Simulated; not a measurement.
# Sn2GeO3: computed properties

The calculation used DFT PBE, scalar-relativistic, plane waves, PAW.

Settings: cutoff 420 eV, Γ-centred mesh 8×8×2 on the computed 12-atom cell, Gaussian smearing of 0.02 eV; no spin polarisation.

The structure is relaxed at this level of theory with its symmetry kept, and needn't be the ground state of this composition.

```
Sn Ge O
1.0
     4.15040    0.00000   -0.00070
     0.00000    3.51578    0.00000
    -0.31249    0.00000   14.90650
Sn Ge O
4 2 6
Direct
  0.99947 0.00000 0.07716
  0.98935 0.00000 0.40317
  0.01328 0.00000 0.74963
  0.50088 0.50000 0.59321
  0.43904 0.50000 0.25789
  0.44888 0.50000 0.93180
  0.51815 0.00000 0.00519
  0.50864 0.00000 0.33125
  0.50733 0.00000 0.68147
  0.03924 0.50000 0.99135
  0.02987 0.50000 0.31750
  0.00587 0.50000 0.66038
```

| Item | Value |
| --- | --- |
| Space group | Pm (No. 6) |
| Volume per atom | 122.3 bohr³ |
| Formation energy from the elements' standard states (uncorrected) | -1.181 eV/atom |
| Kohn–Sham band gap | 0.87 eV |
| Orbital (Löwdin) character of the top 1 eV of the valence band | O 2p 43 %, Sn 5s 24 %, Sn 5p 13 %, Ge 4s 11 % |
| Orbital (Löwdin) character of the lowest 1 eV of the conduction band | Sn 5p 47 %, Ge 4p 22 %, O 2p 10 %, O 2s 9 %, unprojected 5 % |

The cell holds layers, chains or molecules and no dispersion correction was added, so their binding is poorly described.

The cell was found from a structure generator's guess, not taken from experiment. Kohn–Sham gaps at this level usually fall short of measured ones. Löwdin shares on free-atom orbitals overweight diffuse shells in the empty bands.

Wall time of the runs with 12 atoms in the input, where recorded: PBE cell relaxation, 6.4 min; PBE single point, 7.4 min. They ran on one thread of Intel Xeon at 2.7 GHz. Launch command: `dft run input.yaml --threads 1 --pin off --max-ram 2560MiB --backend cpu --events-out ev --progress --plain --runs-dir out`. The times give a sense of scale, and aren't a controlled comparison. The hosts were shared with other jobs. The program was a development build.
